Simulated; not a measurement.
# Two states of Lu$_{6}$FeSb$_{2}$H

```
CELL_PARAMETERS angstrom
8.26080 -0.06818 0.03214
-4.18945 6.93620 0.03517
0.01655 0.03047 4.14005
ATOMIC_POSITIONS crystal
Lu 0.60991 0.00358 0.50086
Lu 0.38918 0.38785 0.49906
Lu 0.00205 0.60716 0.48525
Sb 0.33993 0.67218 0.00281
Sb 0.66998 0.33753 0.00305
Lu 0.23622 0.99723 0.99251
Lu 0.75914 0.76170 0.00104
Lu 0.00269 0.24056 0.00231
Fe 0.00036 0.00460 0.49363
H 0.75421 0.31295 0.62563
```

The numbers come from plane-wave PAW DFT: r2SCAN, 500 eV, 3×3×4 (shifted by 0, 0, 0.5 steps) k points, fermi-dirac occupations (width 0.1 eV). Nothing was relaxed.

State A: no moments (no spin polarisation). State B: Fe9 down (collinear spin).

Q: Which state is lower, and how do they differ?

A: State B is lower by 52.0 meV an atom at zero smearing; in free energy at this smearing B lies -49.7 meV an atom from A.

```
state  free energy (meV/atom)  largest moment in a small sphere (μB)  net moment (μB/cell)  gap on mesh (eV)  pressure (GPa)  largest force (eV/Å)
    A                    49.7                                   0.00                  0.00             metal            -3.3                  2.13
    B                     0.0                                   2.54                  1.39             metal            -1.8                  2.03
```

Origin: a cell with a point defect, so it need not be a known compound. Caveats: the k mesh is coarse if the cell is a metal; atoms or cell far from equilibrium.

Time and hardware: of two timed runs behind this (inputs of 10 atoms), the shorter took 76 s of wall time and the longer 2.6 min, on 2 threads (processor not recorded). The program was a development build.
